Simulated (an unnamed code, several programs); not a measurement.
An ordered 6-atom cell of Ge2Te3Pb on the rocksalt lattice (I4/mmm), relaxed with r2SCAN in the unnamed code (plane waves, PAW): it is tetragonal, I4/mmm (No. 139); conventional cell a = 4.386 Å, c = 18.548 Å, 29.73 Å³ an atom. Ge is surrounded by 6 Te at 2.89–3.15 Å; Te is surrounded by 5 Ge at 2.89–3.10 Å and 1 Pb at 3.23 Å; Te is surrounded by 4 Pb at 3.10 Å and 2 Ge at 3.15 Å; Pb is surrounded by 6 Te at 3.10–3.23 Å. The cell was then scaled with its shape and fractional coordinates held, which makes it stiffer than a relaxed compression. Spin-unpolarised throughout. Whether this structure exists isn't addressed.

| V (Å³/atom) | E (meV/atom) |
| --- | --- |
| 27.945 | 18.57 |
| 29.729 | 0.00 |
| 30.621 | 3.46 |
| 31.512 | 13.76 |

**Question.** Pass a cubic E = c₀ + c₁u + c₂u² + c₃u³, with u = V − 29.952 Å³, through these points.

**Answer.** c₀ = 0.16, c₁ = +1.800, c₂ = 4.888, c₃ = -0.2891 (meV and Å³).

**Question.** Where is the minimum, and what bulk modulus follows?

**Answer.** dE/du = 0 at u = -0.181, so V₀ = 29.77 Å³. B = V₀ d²E/dV² = 29.77 × (2c₂ + 6c₃u) = 29.77 × 10.090 = 300 meV/Å³, and 1 meV/Å³ is 0.16022 GPa: 48 GPa. A third-order Birch-Murnaghan fit to all five points gives 29.77 Å³ and 48 GPa.

**Question.** Predict the energy and the pressure at the withheld volume, 28.837 Å³.

**Answer.** With u = -1.115: E ≈ 4.63 meV and P = −dE/dV ≈ +1.63 GPa. The run gives 4.57 meV and, from its stress, +1.62 GPa.

Cost: 5 of the runs behind this (r2SCAN single point; inputs of 6 atoms) took 17 to 19 s of wall time each (median 17 s), on 2 threads of Arm Neoverse V1. Launch command: `dft run input.yaml --threads 2 --pin off --max-ram 3686MiB --backend cpu --events-out ev --progress --plain --runs-dir out`. The hosts were shared with other jobs. The unnamed code was a development build.
